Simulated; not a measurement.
Method: DFT PBE, scalar-relativistic, plane waves, PAW. Settings: cutoff 420 eV, Γ-centred meshes spaced at most about 0.3 Å⁻¹, and about 0.25 Å⁻¹ or finer for metals (2π included), Gaussian smearing. No spin polarisation.

Each guess is relaxed in cell and atoms at zero pressure, on a coarse mesh first where it starts far from rest and then on a converged one. The steps can't lower the symmetry of the start, but it can rise. Energies are static (0 K, no zero-point motion).

Two unrelaxed guesses for Ga₂TeO₃:

A.

```
CELL_PARAMETERS angstrom
5.76742 0.00000 0.00000
-2.88371 4.99473 0.00000
0.00000 0.00000 3.23948
ATOMIC_POSITIONS crystal
Ga 0.33333 0.66667 0.00000
Ga 0.66667 0.33333 0.00000
Te 0.00000 0.00000 0.00000
O 0.50000 0.00000 0.50000
O 0.50000 0.50000 0.50000
O 0.00000 0.50000 0.50000
```

B.

```
CELL_PARAMETERS angstrom
4.29139 0.00000 0.00000
0.00000 4.29139 0.00000
0.00000 0.00000 6.11126
ATOMIC_POSITIONS crystal
Ga 0.00000 0.50000 0.26791
Ga 0.50000 0.00000 0.73209
Te 0.00000 0.00000 0.50000
O 0.50000 0.50000 0.00000
O 0.00000 0.00000 0.00000
O 0.50000 0.50000 0.50000
```

Question: Which guess leads to the lower structure, and by how much?

Answer: B ends lower, by 136 meV/atom. A: P6/mmm at 15.6 Å³/atom → P6/mmm at 12.6 Å³/atom; B: P-4m2 at 18.8 Å³/atom → P-4m2 at 14.4 Å³/atom. Counting O or Te atoms around Ga (for each partner element, those within 1.25 times its shortest distance or 1.15 times the sum of covalent radii, where it is the nearest in units of that sum or under 1.3), the end of A has Ga 9 and the end of B has Ga 6. The end of A holds Te–Te chains (shortest 2.80 Å); in the end of B the shortest Te–Te distance is 3.60 Å. End of A. Conventional cell: a = 5.592 Å, c = 2.796 Å. Around Ga lie 6 O at 2.14 Å, 2 Ga at 2.80 Å, 3 Ga at 3.23 Å and 3 Te at 3.23 Å; around Te lie 2 Te at 2.80 Å and 12 O at 3.13 Å; around O lie 4 Ga at 2.14 Å, 6 O at 2.80 Å and 4 Te at 3.13 Å. End of B. Conventional cell: a = 3.595 Å, c = 6.679 Å. Ga has 4 O at 2.02 Å, 2 O at 3.01 Å and 2 Te at 3.01 Å; around Te lie 4 O at 2.54 Å; O on its first site has 4 Ga at 2.02 Å and 4 O at 2.54 Å; 2 more sites not described.

Ends held by symmetry can be saddle points. Neither end is the lowest form computed: that has space group Cmmm (No. 65) and lies 128 meV/atom below the better end. These runs have no spin–orbit coupling, which can matter for Te. Some candidate types were left out of the draw beforehand, so a known form may be missing.
